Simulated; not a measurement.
An input:

```yaml
crystal:
  lattice:
    - [3.3029755472, 0.0, 0.0]
    - [-1.6514877736, 2.860460732, 0.0]
    - [0.0, 0.0, 10.7569796565]
  atoms:
    - { symbol: Mg, position: [1.0, 1.0, 0.0] }
    - { symbol: Mg, position: [1.0, 1.0, 0.5] }
    - { symbol: Mg, position: [0.3333333333, 0.6666666667, 0.25] }
    - { symbol: Mg, position: [0.6666666667, 0.3333333333, 0.75] }
hamiltonian:
  xc: blyp
  pseudopotentials:
    kind: paw
    paw:
      Mg: "pseudopotentials/Mg.paw"
basis:
  ecutwfc: 420
  fft_grid_basis: typed
kpoints:
  mp_grid: { grid: [13, 13, 4], shift: [0, 0, 0] }
magnetization:
  spin_polarized: false
scf:
  occupations: { method: fermi_dirac, width: 0.1 }
  lower_state_search: "off"
output:
  stress: true
```

and its output:

```
Engine: dft, aarch64-unknown-linux-gnu
Pseudopotentials: kind: paw
Pseudopotential: Mg, paw, valence charge 10, recommended cutoff 420 eV (normal) 
Functional definition: BLYP
  parameter beta = 0.0042
  parameter a = 0.04918
  parameter b = 0.132
  parameter c = 0.2533
  parameter d = 0.349
  exchange = b88_x(beta = beta)
  correlation = lyp_c(a = a, b = b, c = c, d = d)
Crystal: 4 atoms, lattice volume = 101.632 Å³
Basis set: ecut = 420 eV, 2003 PW (Γ), exchange–correlation on 48×48×144 points (8 copies of the dense FFT grid, shifted against one another)
Bands: 24, of which v1, the nominal top of the filled ones, is band 20 counted from 1 (19 counted from 0)
Symmetry: 24 space group operations
Space group: P63/mmc (ITA 194), of the structure as read, at distance tolerance 4.7e-5 Å
k-points: 63 of 676
Non-local potential: Mg, projectors of the file, l = 0: 3, l = 1: 2, l = 2: 1
PAW form: soft (Blöchl's): semilocal exchange-correlation on the pseudo side does not see the compensation charge
PAW frozen core: Mg, regenerated for the run's functional, and the local potential with it (the file was generated under x = pbe(κ = 0.804, μ = 0.2195149727645171), c = pbe(β = 0.06672455060314922))
PAW one-centre angular grid: Mg, 110 points (default); XC on 64 Gauss nodes
Initial density: superposition of atomic densities (neutral atoms: chi_scale 0, normalization atom), corrected by the library's trained network
Initial wavefunctions: pseudopotential atomic-orbital guess
Functional: x = b88, c = lyp
SCF iter   1: F=—  HF=-7707.010211 eV  |F-HF|=—  |Δ(HF+E_count)|=         —  Δρ=3.13e-3  dr2=1.29e-2  ethr=1.77e-3  ⟨swp⟩=6.0  Hψ=6874  notcnv=0
SCF iter   2: F=—  HF=-7707.011418 eV  |F-HF|=—  |Δ(HF+E_count)|=   1.21e-3  Δρ=2.25e-3  dr2=7.47e-3  ethr=3.23e-5  ⟨swp⟩=1.2  Hψ=2042  notcnv=0
SCF iter   3: F=—  HF=-7707.013261 eV  |F-HF|=—  |Δ(HF+E_count)|=   1.84e-3  Δρ=5.60e-4  dr2=5.24e-4  ethr=1.87e-5  ⟨swp⟩=2.0  Hψ=1771  notcnv=0
SCF iter   4: F=—  HF=-7707.013425 eV  |F-HF|=—  |Δ(HF+E_count)|=   1.65e-4  Δρ=1.22e-4  dr2=1.73e-5  ethr=1.31e-6  ⟨swp⟩=2.0  Hψ=1780  notcnv=0
SCF iter   5: F=—  HF=-7707.013494 eV  |F-HF|=—  |Δ(HF+E_count)|=   6.88e-5  Δρ=4.61e-5  dr2=2.90e-6  ethr=4.32e-8  ⟨swp⟩=2.0  Hψ=1798  notcnv=0
SCF iter   6: F=-7707.013498 eV  HF=-7707.013498 eV  |F-HF|=2.27e-8  |Δ(HF+E_count)|=   3.78e-6  Δρ=8.95e-6  dr2=3.82e-8  ethr=2.50e-10  ⟨swp⟩=3.0  Hψ=6269  notcnv=0
SCF 1 converged in 6 iterations: F = -7707.013498 eV  dr2 = 3.82e-8
SCF converged after 6 iterations
Free energy (F): -7707.013498 eV
Harris-Foulkes:  -7707.013498 eV  (|F-HF|=2.27e-8)
Internal energy: -7706.944321 eV  (E = F + TS)
E sigma→0 (E₀):  -7706.978909 eV
Entropy (-TS):   -0.069177 eV (-17.294 meV/atom)
Fermi energy:    5.325028 eV
--- Per-component energies (eV) ---
  E_band       = -1459.147015
  E_kinetic    = 297.779238
  E_local      = -6629.322960  (includes V_loc(G=0)·N_el)
  E_nonlocal   = 369.114680
  E_hartree    = 2381.072111
  E_xc         = -108.886110
  E_vxc        = -140.938081  (∫ρ·V_xc dr)
  E_paw        = -1187.350542  (= ΣΔE_a)
  E_vpaw       = -117.921173  (= ΣTr[D̂ρ^β])
  E_aug_tail   = 0.000003  (compensation charges beyond the density's cutoff)
  E_ewald      = -2829.359703
  E_core_change = 0.008961  (= ΣΔE_core)
  E_smearing   = -0.069177  (= −TS)
  E_closure    = -0.000000  (closes the sum)
  Σ components = -7707.013498   (vs F -7707.013498, Δ=0.00e0)
--- Stress (GPa, compression-positive) ---
       -1.941958       0.000000       0.000000
        0.000000      -1.941958       0.000000
        0.000000       0.000000      -1.773266
  P = ⅓ Tr σ = -1.8857 GPa (-18.857 kbar)
```

Cost: the BLYP equation of state behind this (4 atoms in its input) took 2.2 s (wall time) on 2 threads of Arm Neoverse V2. The host was shared, so the time is rough. The program was a development build.
